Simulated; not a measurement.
The cell is Al3GaN4 as one 8-atom ordering (P-43m) on the zincblende lattice; cell and atoms were relaxed with r2SCAN. Space group P-43m (No. 215), cubic; conventional cell a = 4.401 Å, 10.66 Å³ an atom. Al has 4 N at 1.89 Å; N has 3 Al at 1.89 Å and 1 Ga at 1.95 Å; Ga has 4 N at 1.95 Å.

```
Al N Ga
1.0
     4.40124    0.00000    0.00000
     0.00000    4.40124    0.00000
     0.00000    0.00000    4.40124
Al N Ga
3 4 1
Direct
  0.50000 0.00000 0.00000
  0.00000 0.50000 0.00000
  0.00000 0.00000 0.50000
  0.75554 0.24446 0.24446
  0.24446 0.75554 0.24446
  0.24446 0.24446 0.75554
  0.75554 0.75554 0.75554
  0.50000 0.50000 0.50000
```

4 runs of the program on this cell differ in the functional (and in the settings that go with it). Levels are in eV from each run's valence top; v1 is the last filled band, c1 the first empty one.

Run A, mean stress -0.5 GPa (compression positive):

| point | v2 | v1 | c1 | c2 |
| --- | --- | --- | --- | --- |
| Γ | 0.00 | 0.00 | 4.63 | 4.63 |
| X | -1.01 | -1.01 | 6.99 | 7.09 |
| M | -0.55 | -0.55 | 9.05 | 9.07 |

Run B, mean stress 0.0 GPa (compression positive):

| point | v2 | v1 | c1 | c2 |
| --- | --- | --- | --- | --- |
| Γ | 0.00 | 0.00 | 4.00 | 4.00 |
| X | -0.95 | -0.95 | 6.26 | 6.31 |
| M | -0.53 | -0.53 | 8.04 | 8.30 |

Run C, mean stress +5.0 GPa (compression positive):

| point | v2 | v1 | c1 | c2 |
| --- | --- | --- | --- | --- |
| Γ | 0.00 | 0.00 | 3.45 | 3.45 |
| X | -0.93 | -0.93 | 5.63 | 5.68 |
| M | -0.53 | -0.53 | 7.34 | 7.58 |

Run D, mean stress -0.6 GPa (compression positive):

| point | v2 | v1 | c1 | c2 |
| --- | --- | --- | --- | --- |
| Γ | 0.00 | 0.00 | 5.36 | 5.36 |
| X | -1.02 | -1.02 | 7.74 | 7.84 |
| M | -0.56 | -0.56 | 9.82 | 9.83 |

Question: Match the runs to PBE, r2SCAN, HSE06, PBE0.

Answer: A is HSE06, B is r2SCAN, C is PBE, D is PBE0. In order of the gap: PBE 3.45, r2SCAN 4.00, HSE06 4.63, PBE0 5.36 eV. The stress vanishes for r2SCAN, which relaxed the cell.

All values are calculated for a non-magnetic cell, which may be hypothetical.

The stress of a hybrid is loosely converged in these runs.

The meshes of the hybrids are coarse, so their gaps aren't converged to the digits shown.

Wall-clock times with 8 atoms in the input: PBE band structure, 2.6 s; r2SCAN single point, 4.1 s; PBE relaxation, 7.7 s; r2SCAN relaxation, 11 s; PBE0 single point, 35 s; HSE06 single point, 37 s. They ran on 4 threads of Intel Xeon Platinum 8488C (Sapphire Rapids). Launch command: `dft run input.yaml --threads 4 --pin off --max-ram 6451MiB --backend cpu --events-out ev --progress --plain --runs-dir out`. The times give a sense of scale, and aren't a controlled comparison. The hosts were shared, so the times are rough. The program was a development build.
